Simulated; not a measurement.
Start of a relaxation of Na4AgS3:

```
Na Ag S
1.0
     4.01562    0.00000    0.00000
     0.00000    4.01562    0.00000
     0.00000    0.00000    9.88693
Na Ag S
4 1 3
Cartesian
  2.0078 0.0000 1.6016
  0.0000 2.0078 8.2853
  2.0078 0.0000 8.2853
  0.0000 2.0078 1.6016
  2.0078 2.0078 4.9435
  0.0000 0.0000 2.9850
  0.0000 0.0000 6.9019
  2.0078 2.0078 0.0000
```

The calculation used an electronic-structure code, DFT PBE, scalar-relativistic, plane waves, PAW. Cutoff 420 eV, Gaussian smearing, Γ-centred meshes. Cell and atoms relax first on a coarse mesh, the cell is then made exact in the group found at 0.06 to 0.08 Å, and last on a converged mesh; the steps can't lower the symmetry of their start. No spin polarisation.

A guess keeps its type if space group and coordination stay and the shape of the cell changes little (axis ratios within about 15 %, angles within 6°); the volume may change.

Question: Will the relaxed cell still be of the starting type?

Answer: It doesn't keep its type. The symmetry stays P4/mmm (No. 123). The volume per atom grows by 17.0 %, from 19.9 to 23.3 Å³. The shortest distance goes from 2.44 Å (Na–S) to 2.13 Å (S–S). The ratio c/a of the conventional cell changes by a factor of 0.51. Counting neighbours within 15 % of an atom's shortest distance, the start has Ag 16, Na 4, S 4/8 and the end Ag 10, Na 5, S 1/10. In detail, at the end Na has 2 S at 2.75 Å, 1 Na at 3.02 Å, 2 S at 3.05 Å and 2 Ag at 3.21 Å; Ag has 8 Na at 3.21 Å and 2 S at 3.33 Å; S on a site of symmetry 4mm is surrounded by 1 S at 2.13 Å and 4 Na at 2.75 Å; 1 more site not described.

```
Na Ag S
1.0
     5.29358    0.00000    0.00000
     0.00000    5.29358    0.00000
     0.00000    0.00000    6.65763
Na Ag S
4 1 3
Direct
  0.50000 0.00000 0.22682
  0.00000 0.50000 0.77318
  0.50000 0.00000 0.77318
  0.00000 0.50000 0.22682
  0.50000 0.50000 0.50000
  0.00000 0.00000 0.34037
  0.00000 0.00000 0.65963
  0.50000 0.50000 0.00000
```

The last run used a 6×6×6 mesh for its 8-atom cell and Gaussian smearing of 0.10 eV. An odd number of electrons in the primitive cell allows no gap without spin; a larger cell or a magnetic state could open one. A structure relaxed within its symmetry needn't be a true minimum. Another cell of the same search, in P4/mmm, lies 142 meV/atom lower, so this cell isn't the stable form at this level.

In counts of neighbours, a slash parts the counts of unlike sites.

Wall-clock times with 8 atoms in the input, where recorded: PBE single point (2 runs), 61 s each; PBE cell relaxation (3 runs), 1.9 to 13 min each. They ran on one thread of Arm Neoverse N1. Launch command: `dft run input.yaml --threads 1 --pin off --max-ram 2560MiB --backend cpu --events-out ev --progress --plain --runs-dir out`. The times give a sense of scale, and aren't a controlled comparison. The hosts were shared, so the times are rough. The program was a development build.
